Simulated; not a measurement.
Crystal: VO, rock salt type, 2 atoms in the cell.

These are results of an electronic-structure code, r²SCAN, all-electron LAPW, point nucleus, not measurements.

k-mesh 14×14×14 Γ-centred; Fermi–Dirac smearing of 0.1 eV; no spin polarisation.

Question: What equilibrium volume, lattice constant and bulk modulus does this give?

Answer: V₀ = 9.015 Å³/atom (a₀ = 4.162 Å), B₀ = 260 GPa, B₀′ = 4.44. The points behind the fit:

```json
{"V (Å³/atom)": "8.426", "a (Å)": "4.0698", "E − E(min) (meV/atom)": "35.07", "P (GPa)": "20.39"}
{"V (Å³/atom)": "8.701", "a (Å)": "4.1136", "E − E(min) (meV/atom)": "9.31", "P (GPa)": "9.96"}
{"V (Å³/atom)": "8.976", "a (Å)": "4.1564", "E − E(min) (meV/atom)": "0.00", "P (GPa)": "1.14"}
{"V (Å³/atom)": "9.250", "a (Å)": "4.1984", "E − E(min) (meV/atom)": "4.63", "P (GPa)": "-6.33"}
{"V (Å³/atom)": "9.525", "a (Å)": "4.2396", "E − E(min) (meV/atom)": "21.07", "P (GPa)": "-12.65"}
```

Spin polarisation is left out, and a magnetic state may lie lower.
